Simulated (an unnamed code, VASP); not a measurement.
**Al26N26O (V_Al-O_N) in two plane-wave programs**

One calculation is typed for both programs; each brings its own data sets. How far apart do they land? The cell is taken from a series of runs on this material, whose earlier steps may have relaxed, scaled, displaced or heated it; both programs get it as it stands.

Main program and level: unnamed code; plane waves, with VASP 6.6.1 beside it; r2SCAN.

## 1. The structure

The cell holds 53 atoms: 26 Al, 26 N and 1 O. Cell: a = 9.269 Å, b = 9.269 Å, c = 9.269 Å, α = 60.0°, β = 60.0°, γ = 60.0°. It derives from AlN (AlN (F-43m)). Nearest the centre at fractional (0.375, 0.542, 0.708): O53 at 1.20 Å, Al23 at 2.38 Å, Al13 at 2.38 Å, Al15 at 2.38 Å, N42 at 2.53 Å, N35 at 2.54 Å, N43 at 2.54 Å, Al25 at 3.19 Å.

Structure file:

```
Al N O
1.0
     0.00000    6.55419    6.55419
     6.55419    0.00000    6.55419
     6.55419    6.55419    0.00000
Al N O
26 26 1
Direct
  0.00030 0.99838 0.99953
  0.00043 0.99846 0.33517
  0.00231 0.99289 0.66915
  0.99988 0.33349 0.00014
  0.99920 0.33329 0.33391
  0.99914 0.33330 0.66742
  0.00120 0.67022 0.99350
  0.99886 0.66798 0.33356
  0.00116 0.67042 0.66884
  0.33443 0.99744 0.00059
  0.33438 0.99291 0.33708
  0.33422 0.99291 0.66894
  0.33274 0.33307 0.00034
  0.33274 0.33332 0.33381
  0.33268 0.33285 0.66740
  0.33390 0.67019 0.99350
  0.33413 0.67043 0.33587
  0.66596 0.99735 0.00071
  0.66480 0.99837 0.33501
  0.66586 0.99741 0.66915
  0.66545 0.33334 0.00013
  0.66544 0.33349 0.33458
  0.66561 0.33306 0.66747
  0.66497 0.66901 0.99965
  0.65876 0.67020 0.33595
  0.65884 0.67015 0.66858
  0.08249 0.08339 0.08419
  0.08207 0.08529 0.41680
  0.08181 0.08539 0.75034
  0.08441 0.41655 0.08282
  0.08262 0.41736 0.41732
  0.08434 0.41662 0.75074
  0.08226 0.74972 0.08535
  0.08244 0.74984 0.41716
  0.06073 0.75724 0.75823
  0.41532 0.08629 0.08244
  0.41562 0.08541 0.41652
  0.41525 0.08614 0.74998
  0.41600 0.41640 0.08287
  0.41604 0.41663 0.41905
  0.41505 0.74835 0.08529
  0.42351 0.75728 0.39542
  0.42378 0.75753 0.75844
  0.74942 0.08329 0.08414
  0.74944 0.08339 0.41723
  0.74770 0.08628 0.75005
  0.74958 0.41622 0.08429
  0.74811 0.41655 0.41912
  0.74818 0.41639 0.75070
  0.75083 0.74812 0.08557
  0.75065 0.74971 0.41696
  0.75058 0.74835 0.74975
  0.42717 0.38277 0.76191
```

## 2. VASP: single point, r2SCAN, pair 1

A single point takes one fixed geometry, so differences don't come from the geometry; what else differs is listed under the comparison.

Lines of VASP's logs that name or quote its potential files are left out.

Input file INCAR:

```
SYSTEM = Al26N26O
PREC = Accurate
ENCUT = 580
EDIFF = 1E-06
NELM = 120
ISMEAR = -1
SIGMA = 0.01
LREAL = Auto
ALGO = Normal
METAGGA = R2SCAN
LASPH = .TRUE.
NBANDS = 144
LORBIT = 11
LWAVE = .FALSE.
LCHARG = .FALSE.
ISIF = 2
ISYM = 0
GGA_COMPAT = .FALSE.
LMIXTAU = .TRUE.
KPAR = 4
```

Input file POSCAR:

```
Al26N26O
1.0
    0.0000000000      6.5541898631      6.5541898631
    6.5541898631      0.0000000000      6.5541898631
    6.5541898631      6.5541898631      0.0000000000
Al N O
26 26 1
Direct
    0.0002990701      0.9983805276      0.9995270322
    0.0004331532      0.9984591229      0.3351735427
    0.0023129780      0.9928878957      0.6691538715
    0.9998796831      0.3334939318      0.0001434079
    0.9992024743      0.3332908504      0.3339051140
    0.9991392538      0.3332972834      0.6674174000
    0.0012034924      0.6702247228      0.9935036766
    0.9988649863      0.6679843936      0.3335619728
    0.0011556306      0.6704210730      0.6688409377
    0.3344251268      0.9974386543      0.0005948298
    0.3343831900      0.9929131569      0.3370787650
    0.3342200266      0.9929056419      0.6689377103
    0.3327415584      0.3330714601      0.0003446916
    0.3327432767      0.3333191828      0.3338093737
    0.3326804170      0.3328548563      0.6673961079
    0.3339000167      0.6701851581      0.9934956866
    0.3341320087      0.6704337075      0.3358665473
    0.6659552856      0.9973467524      0.0007123271
    0.6648025159      0.9983675733      0.3350119580
    0.6658595157      0.9974149666      0.6691490845
    0.6654524793      0.3333378412      0.0001335447
    0.6654351756      0.3334911267      0.3345795836
    0.6656117000      0.3330585180      0.6674656419
    0.6649667692      0.6690119350      0.9996533289
    0.6587596641      0.6701977289      0.3359501471
    0.6588353115      0.6701504568      0.6685803644
    0.0824879101      0.0833901687      0.0841854366
    0.0820688011      0.0852946572      0.4168025044
    0.0818052373      0.0853879243      0.7503377097
    0.0844138292      0.4165537201      0.0828170216
    0.0826213412      0.4173640490      0.4173235186
    0.0843352165      0.4166199592      0.7507356224
    0.0822579661      0.7497177789      0.0853533533
    0.0824371528      0.7498388598      0.4171633422
    0.0607271744      0.7572391235      0.7582299751
    0.4153212407      0.0862936661      0.0824374139
    0.4156204794      0.0854108552      0.4165196480
    0.4152454286      0.0861442921      0.7499827756
    0.4160035615      0.4164024452      0.0828740646
    0.4160382171      0.4166313109      0.4190459825
    0.4150492132      0.7483549493      0.0852912673
    0.4235059041      0.7572798056      0.3954196137
    0.4237787983      0.7575252667      0.7584395851
    0.7494161835      0.0832899533      0.0841392464
    0.7494394617      0.0833921335      0.4172269794
    0.7477016522      0.0862846220      0.7500525980
    0.7495781225      0.4162196709      0.0842872695
    0.7481141950      0.4165542065      0.4191164537
    0.7481763582      0.4163901169      0.7507021272
    0.7508336010      0.7481178305      0.0855714027
    0.7506458104      0.7497118197      0.4169566890
    0.7505757791      0.7483525019      0.7497533687
    0.4271732099      0.3827710452      0.7619062631
```

Input file KPOINTS:

```
Points of the shifted mesh
8
Reciprocal
 0.2500000000  0.2500000000  0.2500000000 1
 0.2500000000  0.2500000000  0.7500000000 1
 0.2500000000  0.7500000000  0.2500000000 1
 0.2500000000  0.7500000000  0.7500000000 1
 0.7500000000  0.2500000000  0.2500000000 1
 0.7500000000  0.2500000000  0.7500000000 1
 0.7500000000  0.7500000000  0.2500000000 1
 0.7500000000  0.7500000000  0.7500000000 1
```

The projector-augmented-wave data sets are Al, N and O (PBE family, release 64).

Run with:

```bash
$ mpirun -np 8 vasp_std
```

Numbers of over 12 decimals in the logs are rounded to 6 here.

The log of the run:

```text
[banner, memory and clock lines left out]
running    8 mpi-ranks, on    1 nodes
[...]
|                                                                             |
|           W    W    AA    RRRRR   N    N  II  N    N   GGGG   !!!           |
|           W    W   A  A   R    R  NN   N  II  NN   N  G    G  !!!           |
|           W    W  A    A  R    R  N N  N  II  N N  N  G       !!!           |
|           W WW W  AAAAAA  RRRRR   N  N N  II  N  N N  G  GGG   !            |
|           WW  WW  A    A  R   R   N   NN  II  N   NN  G    G                |
|           W    W  A    A  R    R  N    N  II  N    N   GGGG   !!!           |
|                                                                             |
|     For optimal performance we recommend to set                             |
|       NCORE = 2 up to number-of-cores-per-socket                            |
|     NCORE specifies how many cores store one orbital (NPAR=cpu/NCORE).      |
|     This setting can greatly improve the performance of VASP for DFT.       |
[...]
|               ----> ADVICE to this user running VASP <----                  |
|                                                                             |
|     You enforced a specific xc type in the INCAR file but a different       |
|     [... a line on the potential file left out ...]
|     I HOPE YOU KNOW WHAT YOU ARE DOING!                                     |
|                                                                             |

 LDA part: xc-table for (None), standard interpolation
 POSCAR, INCAR and KPOINTS ok, starting setup
[...]
entering main loop
       N       E                     dE             d eps       ncg     rms          rms(c)
DAV:   1     0.886844568289E+03    0.88684E+03   -0.11017E+05  2304   0.151E+03
DAV:   2    -0.505811782933E+03   -0.13927E+04   -0.13385E+04  2872   0.303E+02
DAV:   3    -0.614528207625E+03   -0.10872E+03   -0.10741E+03  2744   0.913E+01
DAV:   4    -0.616327648805E+03   -0.17994E+01   -0.17937E+01  2680   0.125E+01
[...]
DAV:  21    -0.502081038945E+03   -0.30643E-04   -0.28545E-05  2432   0.192E-02    0.832E-03
DAV:  22    -0.502081036483E+03    0.24617E-05   -0.27456E-06  1896   0.618E-03    0.596E-03
DAV:  23    -0.502081037447E+03   -0.96336E-06   -0.18364E-06  1672   0.495E-03
   1 F= -.50208104E+03 E0= -.50207960E+03  d E =-.286846E-02
```

From OUTCAR (step 2):

```text
  Total        1.6007513      2.7229814      1.5981526     -3.1835362     -3.1959034      2.7896596
  in kB        4.5545700      7.7476183      4.5471761     -9.0580212     -9.0932091      7.9373355
  external PRESSURE =       5.6164548 kB  Pullay stress =       0.0000000 kB

 POSITION                                       TOTAL-FORCE (eV/Angst)
 -----------------------------------------------------------------------------------
     13.09467      6.55305      6.54554         0.474527      0.007441      0.097025
      8.74088      2.19963      6.54693         0.082699     -0.401068      0.083784
     10.89334      4.40092      6.52274         1.011039     -0.924802      1.476264
      2.18672      6.55434      8.73918        -0.009632      0.076850     -0.173032
      4.37293      8.73744      8.73341         0.205755      0.056426      0.216844
      6.55887     10.92293      8.73304         0.011461     -0.131626      0.196372
     10.90439      6.51950      4.40067         0.602802      1.926661     -0.754097
      6.56433      8.73298     10.92485        -0.173994      0.239317     -0.167593
      8.77778      4.39128      4.40164        -1.749933     -0.575116     -0.802922
      6.54130      2.19578      8.72929         0.495097     -0.431685      0.056609
      8.71702      4.40089      8.69935         1.478458     -0.924903      1.010301
     10.89204      6.57489      8.69823         0.956167     -1.293916      0.952452
      2.18527      2.18311      4.36386         0.281032      0.077023     -0.005141
      4.37249      4.36871      4.36550         0.199546     -0.141476      0.008015
[...]
-----------------------------------------------------------------------------------
    total drift:                                0.028532      0.007667     -0.043110

  FREE ENERGIE OF THE ION-ELECTRON SYSTEM (eV)
  ---------------------------------------------------
  free  energy   TOTEN  =      -502.0810374466 eV

  energy  without entropy=     -502.0781689874  energy(sigma->0) =     -502.07960322

[... 1 further part left out ...]
```

The run ends at a pressure of 0.56 GPa, with forces up to 2.2 eV/Å.

## 3. The unnamed code: single point, r2SCAN, pair 1

The unnamed code runs on its PAW soft_1 files.

The same cell, functional, mesh and smearing now go to the unnamed code.

Input file input.yaml:

```yaml
crystal:
  checkpoint: "../qm2.relax.run"
  host: checkpoint
basis:
  ecutwfc: 500
  xc_grid: 2
hamiltonian:
  xc: r2scan
  pseudopotentials: { kind: paw, paw: { folder: soft_1 } }
kpoints:
  mp_grid: { grid: [2, 2, 2], shift: [0.5, 0.5, 0.5] }
scf:
  occupations: { method: fermi_dirac, width: 0.01 }
  max_iter: 80
output:
  forces: true
  eigenvalues: true
  charged_corrections: { defect_position: [0.375, 0.541667, 0.708333] }
checkpoint:
  read: "../qm2.relax.run"
  write: "../qm2.point_neutral.run"
  compress: false
  write_wavefunctions: false
  write_every: 100000
```

Run with:

```bash
$ dft run input.yaml --threads 4 --pin off --max-ram 7536MiB --backend cpu --events-out ev --progress --plain --runs-dir out
```

The log of the run:

```text
checkpoint.read: the saved state was converged at a total charge of -2 e, and this run's is 0 e: a saved density that it takes is scaled to its electron count
crystal.checkpoint: the structure is that of <dir>, a `relax` run, at its step 6: its result, under r2scan at a charge of -2 e; 53 atoms read, 0 with a starting moment; this deck's charge is 0 e; crystal.structure_sha256 for this input is
Engine: dft, aarch64-unknown-linux-gnu
Pseudopotentials: kind: paw
Pseudopotential: Al, paw, valence charge 3, recommended cutoff 500 eV (meta_gga), soft_1/Al.paw
Pseudopotential: N, paw, valence charge 5, recommended cutoff 500 eV (meta_gga), soft_1/N.paw
Pseudopotential: O, paw, valence charge 6, recommended cutoff 500 eV (meta_gga), soft_1/O.paw
Functional definition: r2SCAN
  parameter k0 = 0.174
  parameter k1 = 0.065
  parameter a1 = 4.9479
  exchange = r2scan_x(k0 = k0, k1 = k1, a1 = a1)
  correlation = r2scan_c
Crystal: 53 atoms, lattice volume = 563.102 Å³
Basis set: ecut = 500 eV, 14331 PW (Γ), exchange–correlation on 144×144×144 points (8 copies of the dense FFT grid, shifted against one another)
Bands: 160, of which v1, the nominal top of the filled ones, is band 107 counted from 1 (106 counted from 0)
Symmetry: 1 space group operations
Space group: P1 (ITA 1), of the structure as read, at distance tolerance 8.3e-5 Å
k-points: 4 of 8 (time reversal used)
Non-local potential: Al, projectors of the file, l = 0: 2, l = 1: 2, l = 2: 1
Non-local potential: N, projectors of the file, l = 0: 2, l = 1: 2, l = 2: 1
Non-local potential: O, projectors of the file, l = 0: 2, l = 1: 2, l = 2: 1
PAW form: soft (Blöchl's): semilocal exchange-correlation on the pseudo side does not see the compensation charge
PAW frozen core: Al, regenerated for the run's functional (the file was generated under x = pbe(κ = 0.804, μ = 0.219515), c = pbe(β = 0.066725))
PAW frozen core: N, regenerated for the run's functional (the file was generated under x = pbe(κ = 0.804, μ = 0.219515), c = pbe(β = 0.066725))
PAW frozen core: O, regenerated for the run's functional (the file was generated under x = pbe(κ = 0.804, μ = 0.219515), c = pbe(β = 0.066725))
PAW one-centre angular grid: Al, 302 points (default); XC on 160 Gauss nodes
PAW one-centre angular grid: N, 302 points (default); XC on 160 Gauss nodes
PAW one-centre angular grid: O, 302 points (default); XC on 160 Gauss nodes
Initial density: read from a saved state, or passed on in memory by an earlier SCF of this step, an earlier step, the calling program or the single point that the run made first
Initial wavefunctions: pseudopotential atomic-orbital guess
Functional: x = r2scan, c = r2scan; τ floored in thin density (d = 2e-4 eV/Å³)
iter 1 solved again at ethr=2.82e-3 eV; its pass at ethr=3.10e-3 eV (dr2=6.04e0 eV) is discarded
SCF iter   1: F=—  HF=-24704.392707 eV  |F-HF|=—  |Δ(HF+E_count)|=         —  Δρ=2.37e-2  dr2=6.06e0  dr2_τ=1.55e-1  ethr=2.82e-3  ⟨swp⟩=6.2  Hψ=3891  notcnv=0
preconditioner: auto → Resta (q_TF=auto, 2.322 Å⁻¹)  ε∞=3.6  [insulator: Δε(μ)=0.128 eV  Ē_g=14.192 eV  σ=0.010 eV  W_gap=1.00  n_scr=112 (ndim 8)  ℏωp=22.9 eV  f_vac=0.000  D(μ)=0.25/eV (n_scr^D=0)  ε∞_Penn≈3.6]
SCF iter   2: F=—  HF=-24703.092394 eV  |F-HF|=—  |Δ(HF+E_count)|=    1.30e0  Δρ=2.44e-2  dr2=5.61e0  dr2_τ=3.28e-1  ethr=2.82e-3  ⟨swp⟩=4.0  Hψ=1221  notcnv=0  defer=48
SCF iter   3: F=—  HF=-24703.700306 eV  |F-HF|=—  |Δ(HF+E_count)|=   6.08e-1  Δρ=2.61e-2  dr2=6.02e0  dr2_τ=4.80e-1  ethr=2.62e-3  ⟨swp⟩=2.0  Hψ=804  notcnv=0  defer=185
SCF iter   4: F=—  HF=-24702.955938 eV  |F-HF|=—  |Δ(HF+E_count)|=   7.44e-1  Δρ=1.35e-2  dr2=1.67e0  dr2_τ=4.70e-2  ethr=2.62e-3  ⟨swp⟩=2.0  Hψ=474  notcnv=0  defer=185
SCF iter   5: F=—  HF=-24703.078919 eV  |F-HF|=—  |Δ(HF+E_count)|=   1.23e-1  Δρ=2.55e-2  dr2=6.64e0  dr2_τ=2.09e-1  ethr=7.80e-4  ⟨swp⟩=3.0  Hψ=915  notcnv=0  defer=42  recentre
automatic band count: iteration 5 solves 124 bands in place of 160: the levels show a gap, and the empty bands left out lie too high to hold charge; the band table lists the bands solved (type scf.n_extra_bands for more)
SCF iter   6: F=—  HF=-24702.771110 eV  |F-HF|=—  |Δ(HF+E_count)|=   3.08e-1  Δρ=4.09e-3  dr2=1.53e-1  dr2_τ=6.80e-3  ethr=7.80e-4  ⟨swp⟩=2.0  Hψ=505  notcnv=0  defer=42
SCF iter   7: F=—  HF=-24702.777690 eV  |F-HF|=—  |Δ(HF+E_count)|=   6.58e-3  Δρ=5.45e-3  dr2=2.90e-1  dr2_τ=1.20e-2  ethr=7.15e-5  ⟨swp⟩=2.0  Hψ=477  notcnv=0  defer=42
SCF iter   8: F=—  HF=-24702.766081 eV  |F-HF|=—  |Δ(HF+E_count)|=   1.16e-2  Δρ=1.85e-3  dr2=3.36e-2  dr2_τ=1.17e-3  ethr=7.15e-5  ⟨swp⟩=1.0  Hψ=454  notcnv=0  defer=42
SCF iter   9: F=—  HF=-24702.763724 eV  |F-HF|=—  |Δ(HF+E_count)|=   2.36e-3  Δρ=6.94e-4  dr2=4.74e-3  dr2_τ=1.61e-4  ethr=1.57e-5  ⟨swp⟩=1.0  Hψ=485  notcnv=0  defer=42
[...]
SCF iter  14: F=-24702.763199 eV  HF=-24702.763199 eV  |F-HF|=5.77e-8  |Δ(HF+E_count)|=   7.80e-8  Δρ=3.42e-6  dr2=9.22e-8  dr2_τ=9.67e-9  ethr=4.67e-11  ⟨swp⟩=12.8  Hψ=2230  notcnv=0
SCF 1 converged in 14 iterations: F = -24702.763199 eV  dr2 = 9.22e-8
  greatest PAW one-centre occupation: 0.865 electrons in one spin orbital (limit 2), on the O atom at site 29 (counted from 0), in its partial waves of l = 0
SCF converged after 14 iterations
Free energy (F): -24702.763199 eV
Harris-Foulkes:  -24702.763199 eV  (|F-HF|=5.77e-8)
Internal energy: -24702.760327 eV  (E = F + TS)
E sigma→0 (E₀):  -24702.761763 eV
Entropy (-TS):   -0.002873 eV (-0.054 meV/atom)
Fermi energy:    6.600372 eV
--- Per-component energies (eV) ---
  E_band       = 210.029433
  E_kinetic    = 4261.601117
  E_local      = -6016.891948  (includes V_loc(G=0)·N_el)
  E_nonlocal   = 1190.304412
  E_hartree    = 2224.401804
  E_xc         = -2568.944269
  E_vxc        = -3159.964676  (∫ρ·V_xc dr)
  E_paw        = -15894.361174  (= ΣΔE_a)
  E_vpaw       = -684.474701  (= ΣTr[D̂ρ^β])
  E_aug_tail   = 0.000101  (compensation charges beyond the density's cutoff)
  E_vtau       = 170.654526  (kinetic-family band-sum trace: ∫τ·v_τ [+ j·A + Jᵃ·Aᵃ] dr)
  E_ewald      = -7896.506933
  E_core_change = -2.363437  (= ΣΔE_core)
  E_smearing   = -0.002873  (= −TS)
  E_closure    = 0.000000  (closes the sum)
  Σ components = -24702.763199   (vs F -24702.763199, Δ=0.00e0)
--- Forces (eV/Å), atoms counted from 1 ---
  atom   1  Al     0.46946482     0.00576514     0.09317501
  atom   2  N     -0.20731222     0.13505033     0.01798169
  atom   3  Al     0.08195751    -0.39646868     0.08088994
  atom   4  N     -0.31571216     0.43424077    -0.31860596
  atom   5  Al     0.99798302    -0.91098963     1.46667582
  atom   6  N     -0.54190281     0.23720881    -0.31404184
  atom   7  Al    -0.00318007     0.07740615    -0.16845518
  atom   8  N     -0.00417512    -0.33655952     0.22920840
  atom   9  Al     0.20981547     0.05436530     0.21049613
  atom  10  N     -0.02780503    -0.05155776    -0.02526726
  atom  11  Al     0.01032988    -0.13746396     0.20069568
  atom  12  N      0.25127374    -0.06456510     0.23950579
  atom  13  Al     0.59211291     1.91440489    -0.74084195
  atom  14  N     -0.45501694    -0.31053876     0.21619592
  atom  15  Al    -0.17314093     0.24203298    -0.17381508
  atom  16  N      0.21759084     0.36775151     0.21834773
  atom  17  Al    -1.74084101    -0.56868224    -0.78924300
  atom  18  N     -0.08900785    -0.02723065     0.16522411
  atom  19  Al     0.49781281    -0.42605657     0.05960340
  atom  20  N     -0.47946019     0.41288885    -0.47972813
  atom  21  Al     1.46464794    -0.91028899     0.99966161
  atom  22  N     -0.31433636     0.23724163    -0.54317518
  atom  23  Al     0.94016656    -1.28798089     0.94025566
  atom  24  N     -0.43600633     0.37045912    -0.43512444
[...]
atom  46  Al    -0.00570192     0.07792404     0.28125438
  atom  47  N      0.24567336    -0.32219056    -0.01926533
  atom  48  Al    -0.42078802     0.42810777    -0.42241573
  atom  49  N     -0.05410265    -0.72244171    -0.05420315
  atom  50  Al    -0.74081584     1.91565654     0.59664788
  atom  51  N      0.21494650    -0.30956365    -0.45478581
  atom  52  Al    -1.64947392     0.81145845     0.58310498
  atom  53  N      0.54926000     0.02561569    -0.02447012
  max |Σ_I F_I| component: 1.61e-2 eV/Å
--- Band table (eV) ---
  k-point 0: bands = [... 103 lower, 6.0665, 6.2780, 6.2918, 6.5156, 6.6399, 11.5668, 11.6425, 11.6632, ... 13 higher]
  k-point 1: bands = [... 103 lower, 6.0616, 6.1315, 6.1925, 6.3204, 6.6570, 10.9047, 11.8116, 11.8790, ... 13 higher]
  k-point 2: bands = [... 103 lower, 6.0530, 6.1301, 6.2138, 6.5744, 6.6312, 10.9016, 11.8021, 11.8710, ... 13 higher]
  k-point 3: bands = [... 103 lower, 6.0614, 6.1315, 6.1924, 6.3204, 6.6570, 10.9047, 11.8115, 11.8792, ... 13 higher]
```

Run time: 42 s. Hardware: 4 threads of Arm Neoverse V1, shared host; peak memory 2.5 GiB.

## 4. Side by side

Known differences besides the potentials themselves: VASP keeps PBE cores, the unnamed code makes them for the functional; the cutoff is 500 eV in the unnamed code and 580 eV in VASP (PREC = Accurate, projectors in real space). Total energies have different zeros and are not compared.

Compared:

| quantity | unnamed code | VASP | difference |
| --- | --- | --- | --- |
| gap on the k mesh (eV) | 0.057 | 0.057 | 0.000 |

Forces on 7 of the 53 atoms, those with the largest forces and the largest differences (eV/Å; atoms numbered as in POSCAR):

| atom | unnamed code x, y, z | VASP x, y, z |
| --- | --- | --- |
| Al3 | 0.998, -0.911, 1.467 | 1.011, -0.925, 1.476 |
| Al7 | 0.592, 1.914, -0.741 | 0.603, 1.927, -0.754 |
| Al9 | -1.741, -0.569, -0.789 | -1.750, -0.575, -0.803 |
| Al11 | 1.465, -0.910, 1.000 | 1.478, -0.925, 1.010 |
| Al16 | 0.584, 0.813, -1.653 | 0.598, 0.828, -1.660 |
| Al17 | -0.788, -0.570, -1.743 | -0.800, -0.578, -1.756 |
| Al25 | -0.741, 1.916, 0.597 | -0.753, 1.928, 0.604 |

The forces differ by 5.6 meV/Å r.m.s., which is 1.0 % of the r.m.s. force of 0.541 eV/Å (both taken over all components). A gap on the mesh is an upper bound, since the band edges may lie between its points.

(Continued in part 2 of 2.)

[Lines on the potential files, build, host, timing and source positions are cut from VASP's logs without a mark.]

[Logs are printed without paths, hosts, clocks, repeated set-up lines and the standing remarks that a program may print on its own settings, such as how far it seeks lower states.]

[Hosts, paths, dates, database ids (printed as entryN), source tags and the programs' standing remarks are cut or masked in the printed files.]

[VASP runs that did not converge can be left out without a line of their own.]
